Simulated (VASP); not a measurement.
# BN (P6_3/mmc) in VASP: settings compared

One crystal, BN, is run at these levels: PBEsol, LDA, r2SCAN, TB-mBJ; tasks: elastic constants, band structure.

Program: VASP 6.6.1. These are calculated values, not measurements. Logs are shortened: lines on timing, memory, paths and dates and some standing lists are left out, and cuts for length are marked.

### Step 1. The structure

The structure is hexagonal, space group P6_3/mmc (No. 194). Conventional cell: a = 2.498 Å, b = 2.498 Å, c = 6.636 Å, α = 90.00°, β = 90.00°, γ = 120.00°. Around N (site symmetry -6m2) lie 3 B at 1.44 Å. B (site symmetry -6m2) is surrounded by 3 N at 1.44 Å.

### Step 2. Elastic constants, PBEsol

POSCAR reads:

```
BN
1.0
    2.4982400000      0.0000000000      0.0000000000
   -1.2491200000      2.1635393048      0.0000000000
    0.0000000000      0.0000000000      6.6357000000
N B
2 2
Direct
    0.6666666667      0.3333333333      0.2500000000
    0.3333333333      0.6666666667      0.7500000000
    0.6666666667      0.3333333333      0.7500000000
    0.3333333333      0.6666666667      0.2500000000
```

INCAR.step1 reads:

```
SYSTEM = BN
  ALGO = Normal
  EDIFF = 1E-8
  EDIFFG = -0.002
  ENCUT = 600
  GGA = PS
  IBRION = 2
  ISIF = 3
  ISMEAR = 0
  LASPH = .TRUE.
  LCHARG = .FALSE.
  LREAL = .FALSE.
  LWAVE = .FALSE.
  NELM = 80
  NSW = 40
  PREC = Accurate
  SIGMA = 0.02
```

INCAR.step2 reads:

```
SYSTEM = BN
  ALGO = Normal
  EDIFF = 1E-8
  ENCUT = 600
  GGA = PS
  IBRION = 6
  ISIF = 3
  ISMEAR = 0
  LASPH = .TRUE.
  LCHARG = .FALSE.
  LREAL = .FALSE.
  LWAVE = .FALSE.
  NELM = 80
  NFREE = 2
  NSW = 1
  POTIM = 0.015
  PREC = Accurate
  SIGMA = 0.02
```

KPOINTS reads:

```
k-points
0
G
  9 9 3
  0 0 0
```

Potentials or basis: VASP PAW PBE potentials, release 64 (N, B).

On the command line:

```bash
> cat potpaw_PBE.64/N/POTCAR potpaw_PBE.64/B/POTCAR > POTCAR
> cp INCAR.step1 INCAR
> mpirun -np 1 vasp_std > vasp.out
> cp CONTCAR POSCAR
> cp INCAR.step2 INCAR
> mpirun -np 1 vasp_std > vasp.out
```

OUTCAR:

```text
SYSTEM = BN
   EDIFF = 1E-8
   ENCUT = 600
   GGA = PS
   IBRION = 6
   ISIF = 3
   ISMEAR = 0
   LASPH = .TRUE.
   LREAL = .FALSE.
   NELM = 80
   NFREE = 2
   NSW = 1
   POTIM = 0.015
   PREC = Accurate

 ion  position               nearest neighbor table
   1  0.667  0.333  0.250-   4 1.45   4 1.45   4 1.45
   2  0.333  0.667  0.750-   3 1.45   3 1.45   3 1.45
   3  0.667  0.333  0.750-   2 1.45   2 1.45   2 1.45
   4  0.333  0.667  0.250-   1 1.45   1 1.45   1 1.45

  LATTYP: Found a hexagonal cell.
 ALAT       =     2.5051551826
 C/A-ratio  =     2.7565073047

  Lattice vectors:

 A1 = (   2.5051551826,   0.0000000000,   0.0000000000)
 A2 = (  -1.2525775913,   2.1695280286,   0.0000000000)
 A3 = (   0.0000000000,   0.0000000000,   6.9054785604)

Analysis of symmetry for initial positions (statically):
=====================================================================
 Subroutine PRICEL returns:
 Original cell was already a primitive cell.

 Routine SETGRP: Setting up the symmetry group for a
 hexagonal supercell.

 Subroutine GETGRP returns: Found 24 space group operations
 (whereof 12 operations were pure point group operations)
 out of a pool of 24 trial point group operations.

The static configuration has the point symmetry D_3d.
 The point group associated with its full space group is D_6h.

Analysis of symmetry for dynamics (positions and initial velocities):
=====================================================================
 Subroutine PRICEL returns:
 Original cell was already a primitive cell.

 Routine SETGRP: Setting up the symmetry group for a
 hexagonal supercell.

 Subroutine GETGRP returns: Found 24 space group operations
 (whereof 12 operations were pure point group operations)
 out of a pool of 24 trial point group operations.

The dynamic configuration has the point symmetry D_3d.
 The point group associated with its full space group is D_6h.

 Subroutine INISYM returns: Found 24 space group operations
 (whereof 12 operations are pure point group operations),
 and found     1 'primitive' translations

----------------------------------------------------------------------------------------

                                     Primitive cell

  volume of cell :      37.5313

  direct lattice vectors                    reciprocal lattice vectors
     2.505155183  0.000000000  0.000000000     0.399176868  0.230464872  0.000000000
    -1.252577591  2.169528029  0.000000000     0.000000000  0.460929745  0.000000000
     0.000000000  0.000000000  6.905478560     0.000000000  0.000000000  0.144812556

  length of vectors
     2.505155183  2.505155183  6.905478560     0.460929745  0.460929745  0.144812556

  position of ions in fractional coordinates (direct lattice)
     0.666666667  0.333333333  0.250000000
     0.333333333  0.666666667  0.750000000
     0.666666667  0.333333333  0.750000000
     0.333333333  0.666666667  0.250000000

  ion indices of the primitive-cell ions
   primitive index   ion index
                 1           1
                 2           2
                 3           3
                 4           4

----------------------------------------------------------------------------------------

 KPOINTS: k-points

Automatic generation of k-mesh.
 Grid dimensions read from file:
 generate k-points for:    9    9    3

[... 242 lines left out ...]
      9       6.5356      0.00000
     10      11.2942      0.00000
     11      13.2754      0.00000
     12      13.2754      0.00000
[... 331 lines left out ...]
 k-point    24 :       0.3333    0.3333    0.3333
  band No.  band energies     occupation
      1     -12.1398      2.00000
      2     -12.1398      2.00000
      3      -6.2022      2.00000
      4      -6.1487      2.00000
      5      -5.3619      2.00000
      6      -5.3619      2.00000
      7       1.7533      2.00000
      8       1.7533      2.00000
      9       6.3895      0.00000
     10       6.3895      0.00000
     11      12.9666      0.00000
     12      14.3128      0.00000

[... ionic steps 4 to 18 ...]

--------------------------------------- Ionic step       19  -------------------------------------------

 number of electron      15.9999999 magnetization

------------------------ aborting loop because EDIFF is reached ----------------------------------------
[... 71 lines left out ...]
--------------------------------------- Ionic step       21  -------------------------------------------

 number of electron      15.9999999 magnetization

 Free energy of the ion-electron system (eV)
  ---------------------------------------------------
  ext. energy  EPLUGINS =         0.00000000
  ---------------------------------------------------
  free energy    TOTEN  =       -36.57575935 eV

  energy without entropy =      -36.57575935  energy(sigma->0) =      -36.57575935

 E-fermi :   2.0413     XC(G=0): -10.0358

 val. band max:        1.8637080554   @ k =   0.3333   0.3333   0.3333
 cond. band min:       6.2202802393   @ k =   0.4444   0.1111   0.0000
 fundamental gap:      4.3565721838
 Fermi energy:         2.0412694539

 k-point     1 :       0.0000    0.0000    0.0000
  band No.  band energies     occupation
      1     -15.8394      2.00000
      2     -15.6154      2.00000
      3      -4.2434      2.00000
      4      -2.4461      2.00000
      5       0.5695      2.00000
      6       0.5695      2.00000
      7       0.5947      2.00000
      8       0.5947      2.00000
      9       6.7158      0.00000
     10      11.5830      0.00000
     11      13.3843      0.00000
     12      13.4034      0.00000
[... 331 lines left out ...]
 k-point    24 :       0.3333    0.3333    0.3333
  band No.  band energies     occupation
      1     -12.0254      2.00000
      2     -12.0239      2.00000
      3      -6.0905      2.00000
      4      -6.0298      2.00000
      5      -5.2482      2.00000
      6      -5.2468      2.00000
      7       1.8631      2.00000
      8       1.8637      2.00000
      9       6.5023      0.00000
     10       6.5027      0.00000
     11      13.0410      0.00000
     12      14.4313      0.00000

 [... further k-points ...]

------------------------ aborting loop because EDIFF is reached ----------------------------------------

  FORCE on cell =-STRESS in cart. coord.  units (eV):
  Direction    XX          YY          ZZ          XY          YZ          ZX
  --------------------------------------------------------------------------------------
  -------------------------------------------------------------------------------------
  Total       -0.0055566     -0.0055566     -0.0140375     -0.0000000     -0.0000000      0.0000000
  in kB       -0.2372041     -0.2372041     -0.5992493     -0.0000000     -0.0000000      0.0000000
  external PRESSURE =      -0.3578858 kB  Pullay stress =       0.0000000 kB
[... 19 lines left out ...]
  FREE ENERGIE OF THE ION-ELECTRON SYSTEM (eV)
  ---------------------------------------------------
  free  energy   TOTEN  =       -36.5757593502 eV

  energy  without entropy=      -36.5757593502  energy(sigma->0) =      -36.57575935

 INTERNAL STRAIN TENSORS FROM STRAINED CELLS
 ============================================

 INTERNAL STRAIN TENSOR FOR ION    1 for displacements in x,y,z  (eV/Angst):
          X           Y           Z          XY          YZ          ZX
  --------------------------------------------------------------------------------
  x    -0.00000     0.00000    -0.00000    13.06801    -0.00000    -0.00000
  y    13.11297   -13.16183     0.00000     0.00022    -0.00005     0.00011
  z     0.00000    -0.00000    -0.00000    -0.00000    -0.00125    -0.00000

 INTERNAL STRAIN TENSORS FROM DISPLACED ATOMS
 ============================================

 INTERNAL STRAIN TENSOR FOR ION    1 for displacements in x,y,z  (eV/Angst):
          X           Y           Z          XY          YZ          ZX
  --------------------------------------------------------------------------------
  x     0.00000     0.00000     0.00000    13.08361     0.00000     0.00000
  y    13.08361   -13.08361     0.00000    -0.00000     0.00000     0.00000
  z    -0.00000    -0.00000     0.00000    -0.00000     0.00000     0.00000

 INTERNAL STRAIN TENSOR FOR ION    4 for displacements in x,y,z  (eV/Angst):
          X           Y           Z          XY          YZ          ZX
  --------------------------------------------------------------------------------
  x     0.00000     0.00000     0.00000   -12.97757     0.00000     0.00000
  y   -12.97757    12.97757    -0.00000     0.00000     0.00000     0.00000
  z    -0.00000    -0.00000     0.00000     0.00000     0.00000     0.00000

 Eigenvectors and eigenvalues of the dynamical matrix
 ----------------------------------------------------

   1 f  =   40.780960 THz   256.234329 2PiTHz 1360.306404 cm-1   168.656423 meV
             X         Y         Z           dx          dy          dz
      1.252578  0.723176  1.726370     0.000000   -0.466724   -0.000000
     -0.000000  1.446352  5.179109     0.000000   -0.466724   -0.000000
      1.252578  0.723176  5.179109    -0.000000    0.531196   -0.000000
     -0.000000  1.446352  1.726370    -0.000000    0.531196    0.000000
[... 71 lines left out ...]
  12 f/i=    0.002257 THz     0.014181 2PiTHz    0.075287 cm-1     0.009334 meV
             X         Y         Z           dx          dy          dz
      1.252578  0.723176  1.726370    -0.385467    0.365491    0.000000
     -0.000000  1.446352  5.179109    -0.385467    0.365491    0.000000
      1.252578  0.723176  5.179109    -0.338682    0.321131    0.000000
     -0.000000  1.446352  1.726370    -0.338682    0.321131    0.000000

--------------------------------------------------------------------------------------------------------

 ELASTIC MODULI CONTR FROM IONIC RELAXATION (kBar)
 Direction    XX          YY          ZZ          XY          YZ          ZX
 --------------------------------------------------------------------------------
 XX        -356.3356    356.3356      0.0000     -0.0000      0.0000      0.0000
 YY         356.3356   -356.3356     -0.0000      0.0000     -0.0000      0.0000
 ZZ           0.0000     -0.0000     -0.0000      0.0000     -0.0000      0.0000
 XY          -0.0000      0.0000      0.0000   -356.3356     -0.0000      0.0000
 YZ           0.0000     -0.0000     -0.0000     -0.0000     -0.0000      0.0000
 ZX           0.0000      0.0000      0.0000      0.0000      0.0000      0.0000
 --------------------------------------------------------------------------------

 TOTAL ELASTIC MODULI (kBar)
 Direction    XX          YY          ZZ          XY          YZ          ZX
 --------------------------------------------------------------------------------
 XX        8433.8691   1969.1128     11.3766     -0.0000     -0.0000      0.0000
 YY        1969.1128   8433.8691     11.3766      0.0000      0.0000      0.0000
 ZZ          11.3766     11.3766    119.3456     -0.0000     -0.0000      0.0000
 XY          -0.0000      0.0000      0.0000   3232.3782      0.0000      0.0000
 YZ           0.0000     -0.0000     -0.0000     -0.0000     28.5136      0.0000
 ZX           0.0000      0.0000      0.0000      0.0000      0.0000     28.5151
 --------------------------------------------------------------------------------
```

Wall time 6.7 min (1 thread of AMD EPYC 7R13 (Zen 3), shared host); peak memory 0.19 GiB.

Results:

```
Relaxed volume                                          : 9.38 Å³/atom
Relaxed cell                                            : a = 2.505 Å, b = 2.505 Å, c = 6.905 Å, α = 90.00°, β = 90.00°, γ = 120.00°
Space group after relaxing (to 0.05 Å)                  : P6_3/mmc (No. 194)
Voigt bulk modulus                                      : 233 GPa
Highest phonon frequency at Γ, LO-TO splitting left out : 1360 cm⁻¹
```

The path:
```
step  energy change (eV)  largest force (eV/Å)  pressure (GPa)  volume (Å³)
   1              0.0000                0.0000            2.28        35.87
   2              0.0050                0.0000           -3.63        36.53
   3             -0.0020                0.0000            0.16        36.10
   4             -0.0023                0.0000            0.15        36.15
   5             -0.0029                0.0000            0.13        36.32
   6             -0.0038                0.0000            0.08        36.67
   7             -0.0047                0.0000            0.02        37.35
   8             -0.0047                0.0000            0.01        37.53
```

Final structure:
```
N B
1.0
     2.50516    0.00000    0.00000
    -1.25258    2.16953    0.00000
     0.00000    0.00000    6.90548
N B
2 2
Cartesian
  1.2526 0.7232 1.7264
  0.0000 1.4464 5.1791
  1.2526 0.7232 5.1791
  0.0000 1.4464 1.7264
```

Phonon frequencies in cm⁻¹ (negative: imaginary):
```tsv
q point	frequencies
(0.000, 0.000, 0.000)	0 0 0 35 35 75 752 794 1360 1360 1360 1360
```

Elastic tensor in Voigt notation (GPa, in the Cartesian axes of the cell as first typed):
```
843 197   1   0   0   0
197 843   1   0   0   0
  1   1  12   0   0   0
  0   0   0   3   0   0
  0   0   0   0   3   0
  0   0   0   0   0 323
```

Clamped-ion elastic tensor (GPa):
```
879 161   1   0   0   0
161 879   1   0   0   0
  1   1  12   0   0   0
  0   0   0   3   0   0
  0   0   0   0   3   0
  0   0   0   0   0 359
```

Pressure term: the cell is under a tension of 0.03 GPa (a pressure of −0.03 GPa), the mean of the first three numbers on the first "in kB" line of OUTCAR. That line isn't among those quoted here. VASP's IBRION = 6 tables leave the pressure out of the nine constants of the upper-left block (C11, C12, …, C33). This is a convention, and it matters only for a stressed cell: the moduli and the test of stability need the slopes of stress against strain, which include it. So 0.03 GPa was taken from those nine, and the others, such as C44, are unchanged. The table in the OUTCAR excerpt is as VASP printed it.

Caveat: the PAW data sets were made with another functional, which shifts forces and pressure a little; this functional lacks dispersion, which binds the layers, so the pressure and a relaxed spacing across them are unreliable.

[end of part 1 of 3]
